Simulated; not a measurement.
Theory: DFT PBE, scalar-relativistic, plane waves, PAW. The screen uses 420 eV, coarse Γ-centred meshes (up to 0.6 Å⁻¹ on the start cell), Gaussian smearing of 0.2 eV, tolerances of 0.08 eV/Å and 0.8 GPa and 16 steps at most, with the symmetry of each start kept. No spin polarisation. Energies are free energies per atom, good to about 0.1 eV/atom between metallic cells, end volumes are rough, and groups of ends are read at 0.1 Å.

Two trial cells of K₂In₂Ag₃, not yet relaxed:

A.

```cif
data_structure
_symmetry_space_group_name_H-M 'R-3m:H'
_symmetry_Int_Tables_number 166
_cell_length_a 5.9572
_cell_length_b 5.9572
_cell_length_c 14.5971
_cell_angle_alpha 90.000
_cell_angle_beta 90.000
_cell_angle_gamma 120.000
_cell_volume 448.62
loop_
_atom_site_label
_atom_site_type_symbol
_atom_site_symmetry_multiplicity
_atom_site_Wyckoff_symbol
_atom_site_fract_x
_atom_site_fract_y
_atom_site_fract_z
_atom_site_occupancy
K1 K 3 b 0.66667 0.33333 0.83333 1
K2 K 3 a 0.00000 0.00000 0.00000 1
In1 In 6 c 0.33333 0.66667 0.94967 1
Ag1 Ag 9 d 0.16667 0.33333 0.83333 1
```

B.

```cif
data_structure
_symmetry_space_group_name_H-M 'R-3m:H'
_symmetry_Int_Tables_number 166
_cell_length_a 6.0770
_cell_length_b 6.0770
_cell_length_c 15.6397
_cell_angle_alpha 90.000
_cell_angle_beta 90.000
_cell_angle_gamma 120.000
_cell_volume 500.19
loop_
_atom_site_label
_atom_site_type_symbol
_atom_site_symmetry_multiplicity
_atom_site_Wyckoff_symbol
_atom_site_fract_x
_atom_site_fract_y
_atom_site_fract_z
_atom_site_occupancy
K1 K 3 a 0.00000 0.00000 0.00000 1
K2 K 3 b 0.33333 0.66667 0.16667 1
In1 In 6 c 0.00000 0.00000 0.21481 1
Ag1 Ag 9 e 0.50000 0.00000 0.00000 1
```

Task: Compare their energies before and after the relaxation.

Result: As given, B is lower by 0.38 eV/atom. Relaxed, both fall into the same structure. A goes from R-3m at 21.4 Å³/atom to R-3m at 29.4 Å³/atom and gains 0.66 eV/atom. B goes from R-3m at 23.8 Å³/atom to R-3m at 29.4 Å³/atom and gains 0.27 eV/atom. The closest pair in A goes from In–Ag at 2.42 Å to In–Ag at 2.91 Å. The closest pair in B goes from In–Ag at 2.55 Å to In–Ag at 2.90 Å. At the end, in A: K on its first site has 6 Ag at 3.19 Å and 2 In at 3.59 Å; around In lie 3 Ag at 2.91 Å and 4 K at 3.59–3.74 Å; around Ag lie 2 In at 2.91 Å, 2 K at 3.19 Å, 4 Ag at 3.19 Å and 2 K at 3.45 Å; 1 more site not described.

Run times: of two of the runs behind this (PBE cell relaxation; inputs of 7 atoms), the shorter took 25 s of wall time and the longer 80 s, on one thread of Arm Neoverse V1. Launch command: `dft run input.yaml --threads 1 --pin off --max-ram 2560MiB --backend cpu --events-out ev --progress --plain --runs-dir out`. The hosts were shared with other jobs. The program was a development build.
